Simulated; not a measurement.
# All-electron card of InCl

```xyz
2
Lattice="0.0000 3.5721 3.5721 3.5721 0.0000 3.5721 3.5721 3.5721 0.0000" Properties=species:S:1:pos:R:3 pbc="T T T"
In    0.0000    0.0000    0.0000
Cl    1.7860    1.7860    1.7860
```

Atoms are numbered in the order listed.

The cell was built from the zincblende type and relaxed in the same program, and has space group F-43m; it needn't be a known or the stable phase.

Spin–orbit coupling is left out, though it moves levels of the heavy atoms by tenths of an eV or more.

Methods: DFT, PBE, all-electron LAPW, scalar-relativistic; DFT, PBE, PAW with the program's default frozen-core files, scalar-relativistic.

For LAPW: a Γ-centred 10×10×10 k mesh, Fermi–Dirac smearing of 0.05 eV, basis error target 0.25 meV/atom, no spin polarisation. PAW takes a cutoff of 420 eV at this cell. The runs share mesh, smearing and spin set-up. Values come from LAPW unless marked.

```
Band gap                                                                                                               : 2.49 eV, indirect from W (-0.5, -0.25, 0.25) to X (-0.5, -0.5, 0)
Smallest direct gap on the path                                                                                        : 2.58 eV
Löwdin charges (with 0.03 e of the cell spilling out of the atomic basis, so their sizes and signs hang on that basis) : In1 0.36, Cl2 -0.33 e
Bader charges (from the PAW run)                                                                                       : In1 +0.76, Cl2 -0.76 e
Volume per atom                                                                                                        : 45.58 Å³
Pressure at this cell                                                                                                  : 0.01 GPa
```

Of two timed runs behind this (inputs of 2 atoms), the shorter took 16 s of wall time and the longer 23 s, on one thread (processor not recorded). Launch command: `dft run input.yaml --threads 1 --pin off --max-ram 2048MiB --backend cpu --events-out ev --progress --plain --runs-dir out`. The program was a development build.
